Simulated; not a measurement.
The calculation used DFT PBE, scalar-relativistic, plane waves, PAW. Cutoff 420 eV, Γ-centred meshes of about 0.25 Å⁻¹ or finer for metals and 0.3 Å⁻¹ for insulators (2π included), Gaussian smearing. Collinear spin where magnetic atoms keep a moment.

These are static total energies at zero pressure.

Two relaxed structures of Gd2O3:

A. (ferromagnetic moments up to 6.8 μB)

```cif
data_structure
_symmetry_space_group_name_H-M 'R32:H'
_symmetry_Int_Tables_number 155
_cell_length_a 5.7167
_cell_length_b 5.7167
_cell_length_c 8.3174
_cell_angle_alpha 90.000
_cell_angle_beta 90.000
_cell_angle_gamma 120.000
_cell_volume 235.40
loop_
_atom_site_label
_atom_site_type_symbol
_atom_site_symmetry_multiplicity
_atom_site_Wyckoff_symbol
_atom_site_fract_x
_atom_site_fract_y
_atom_site_fract_z
_atom_site_occupancy
Gd1 Gd 6 c 0.33333 0.66667 0.95870 1
O1 O 9 e 0.33333 0.37379 0.16667 1
```

B. (ferromagnetic moments up to 6.8 μB)

```cif
data_structure
_symmetry_space_group_name_H-M 'P-3m1'
_symmetry_Int_Tables_number 164
_cell_length_a 3.7413
_cell_length_b 3.7413
_cell_length_c 5.9615
_cell_angle_alpha 90.000
_cell_angle_beta 90.000
_cell_angle_gamma 120.000
_cell_volume 72.27
loop_
_atom_site_label
_atom_site_type_symbol
_atom_site_symmetry_multiplicity
_atom_site_Wyckoff_symbol
_atom_site_fract_x
_atom_site_fract_y
_atom_site_fract_z
_atom_site_occupancy
Gd1 Gd 2 d 0.33333 0.66667 0.24891 1
O1 O 2 d 0.33333 0.66667 0.64530 1
O2 O 1 a 0.00000 0.00000 0.00000 1
```

Problem. Which would you expect to be lower, and how large is the difference?

Solution. B is lower, by 129 meV/atom. A has space group R32 (No. 155), 15.7 Å³/atom and a gap of 2.54 eV on its mesh; B has the La2O3 (A sesquioxide) type, space group P-3m1 (No. 164), 14.5 Å³/atom and a gap of 2.91 eV. Counting O atoms around Gd (those within 1.25 times the shortest such distance or 1.15 times the sum of covalent radii, 1.27 where that leaves under three; a plus sign parts nearer from farther groups), A has Gd 6 and B has Gd 4+3. The denser one is the lower, and pressure would at first widen the difference. In A, Gd is surrounded by 6 O at 2.28–2.41 Å; O is surrounded by 4 Gd at 2.28–2.41 Å and 4 O at 2.80–2.90 Å. In B, around Gd lie 4 O at 2.25–2.36 Å and 3 O at 2.62 Å; O on a site of symmetry 3m has 4 Gd at 2.25–2.36 Å, 3 O at 2.77 Å and 3 O at 3.02 Å; O on a site of symmetry -3m has 6 Gd at 2.62 Å and 6 O at 3.02 Å. Both come from trial cells of a structure search. The part of the Crystallography Open Database at hand lists Gd2O3 in space groups No. 199, 206; no cell shown has one of them.

Kohn–Sham gaps at this level usually fall short of measured ones. The 4f shell of Gd is treated without a Hubbard U, which places its levels poorly. The magnetic state reached may not be the lowest. Cells relaxed within their symmetry can be saddle points. Some structure types and database cells were kept out of the candidates from the start, so a known form may be missing.

Cost: of two of the runs behind this (PBE cell relaxation; inputs of 5 atoms), the shorter needed 1.8 min of wall time and the longer 3.3 min, on one thread of Intel Xeon at 2.5 GHz (Skylake/Cascade Lake). Launch command: `dft run input.yaml --threads 1 --pin off --max-ram 2560MiB --backend cpu --events-out ev --progress --plain --runs-dir out`. The hosts were shared with other jobs. The program was a development build.
